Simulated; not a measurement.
Hg₂SeO, ordered on the zincblende lattice (R3m) with 4 atoms a cell, relaxed with r2SCAN. Space group R3m (No. 160), trigonal; a = 3.971 Å, c = 20.225 Å in the conventional setting, 23.02 Å³ an atom. Around O lie 4 Hg at 2.20–2.37 Å; around Se lie 4 Hg at 2.63–2.65 Å; around Hg lie 3 O at 2.37 Å and 1 Se at 2.65 Å; around Hg lie 1 O at 2.20 Å and 3 Se at 2.63 Å.

The questions ask for values computed with an electronic-structure code on this geometry. The cell comes from a prototype generator: it can be a known phase or a hypothetical one. No magnetic order is allowed.

Given (8×8×8 mesh): With r2SCAN the bands overlap by 0.16 eV (counted from 1, band 31 peaks at Γ and band 32 bottoms out at L–Γ (0.75 of the way from L)): no gap.

Problem. Estimate the gap with PBE on 8×8×8.

Solution. With PBE the bands overlap by 0.19 eV (counted from 1, band 31 peaks at Γ and band 32 bottoms out at L–Γ (0.70 of the way from L)): no gap.

Problem. Estimate the gap with PBE+SOC on 8×8×8.

Solution. PBE+SOC gives no gap: the lowest nominally empty band dips 0.19 eV below the top of the last filled one (its bottom at L–Γ (0.70 of the way from L), the top at T), so the cell is a metal or semimetal at this level. Spin-orbit coupling itself accounts for -0.002 eV.

Problem. What do these levels agree on?

Solution. No level opens a gap, but no hybrid is among them, and semilocal functionals can close a real gap.

Only the levels marked +SOC include spin-orbit coupling.

Time and hardware: 5 timed runs behind this (inputs of 4 atoms) took 15 s to 2 min of wall time each (median 74 s), on 2 threads of Arm Neoverse V1. For example: PBE band structure, 15 s; r2SCAN single point, 35 s; r2SCAN relaxation, 84 s; PBE relaxation, 2 min. Each time covers all that its run computed. The hosts were shared with other jobs. The program was a development build.
